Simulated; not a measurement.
**RbLuSe2 (NaFeO2 type): zero-pressure volume and bulk modulus with PBE + D4**

One table from this session's results is given with a row withheld; the runs are named, their logs left out.

Method: DFT PBE + D4, scalar-relativistic, plane waves, PAW.

2 further runs of the same task are left out: 1 that didn't finish, 1 set aside as unsound or not needed.

### The starting structure

The structure is trigonal, space group R-3m (No. 166). The conventional cell has a = 4.126 Å, b = 4.126 Å, c = 23.656 Å, α = 90.00°, β = 90.00°, γ = 120.00°. Rb (site symmetry -3m) is surrounded by 6 Se at 3.39 Å. Lu (site symmetry -3m) is surrounded by 6 Se at 2.84 Å. Se (site symmetry 3m) is surrounded by 3 Lu at 2.84 Å and 3 Rb at 3.39 Å.

As a file:

```xyz
4
Lattice="2.0629 1.1910 7.8854 -2.0629 1.1910 7.8854 0.0000 -2.3820 7.8854" Properties=species:S:1:pos:R:3 pbc="T T T"
Rb    0.0000    0.0000   11.8282
Lu    0.0000    0.0000    0.0000
Se    0.0000    0.0000    6.3480
Se    0.0000    0.0000   17.3083
```

An earlier run on this cell at PBE gave 1.31 GPa at 29.060 Å³/atom (6×6×6 mesh), gap on the mesh 1.91 eV.

Set-up of the first run:

File input.yaml:

```yaml
crystal:
  lattice:
    - [2.0628525443, 1.1909884718, 7.885434327]
    - [-2.0628525443, 1.1909884718, 7.885434327]
    - [0.0, -2.3819769436, 7.885434327]
  atoms:
    - { symbol: Rb, position: [0.5, 0.5, 0.5] }
    - { symbol: Lu, position: [0.0, 0.0, 0.0] }
    - { symbol: Se, position: [0.2683437172, 0.2683437172, 0.2683437172] }
    - { symbol: Se, position: [0.7316562828, 0.7316562828, 0.7316562828] }
basis:
  ecutwfc: 420
  ecutrho_ratio: 4
kpoints:
  mp_grid: { grid: [6, 6, 6] }
hamiltonian:
  xc: pbe
  dispersion: d4
scf:
  occupations: { method: gaussian, width: 0.05 }
output:
  forces: true
  stress: true
  eigenvalues: true
relax:
  f_tol: 0.02
  max_steps: 40
  cell: { stress_tol: 0.2, fix: [volume] }
```

Command:

```sh
$ dft run input.yaml --threads 4 --pin off --max-ram 6144MiB --backend cpu --events-out ev --progress --plain --runs-dir out
```

Among the steps run: At the given cell; Stepping to 29.176 Å³/atom; Stepping to 29.116 Å³/atom; Volume × 0.98 of the new zero; Volume × 1.02 of the new zero; Volume × 0.96 of the new zero; Volume × 1.04 of the new zero.

One of the session's tables, all rows but one given; the rest of the session is left out.

It belongs to the step «Energy and pressure against volume». 

| volume (Å³/atom) | energy (meV/atom) | pressure (GPa) |
| --- | --- | --- |
| 27.952 | 6.20 | 1.77 |
| 28.534 | ? | ? |
| 29.116 | 0.00 | 0.00 |
| 29.699 | 1.36 | -0.74 |
| 30.281 | 5.29 | -1.42 |

Q: Estimate the row for volume (Å³/atom) = 28.534 from the others.

Worked estimate for «energy (meV/atom)». A straight line through the neighbours (27.952, 6.20) and (29.116, 0.00) gives 6.20 + (0.00 − 6.20) × (28.534 − 27.952) / (29.116 − 27.952) = 3.10; a parabola fitted to 3 rows on both sides gives 1.61.

**Answer.** energy (meV/atom): 1.50; pressure (GPa): 0.84. In «energy (meV/atom)» the line misses by +1.60 and the parabola by +0.11.

Run times: 8 of the runs behind this (inputs of 4 atoms) took 10 to 17 s of wall time each (median 11 s), on 4 threads of Arm Neoverse V1. Among them: PBE fixed-volume relaxation, 17 s. The hosts were shared, and the program was a development build.
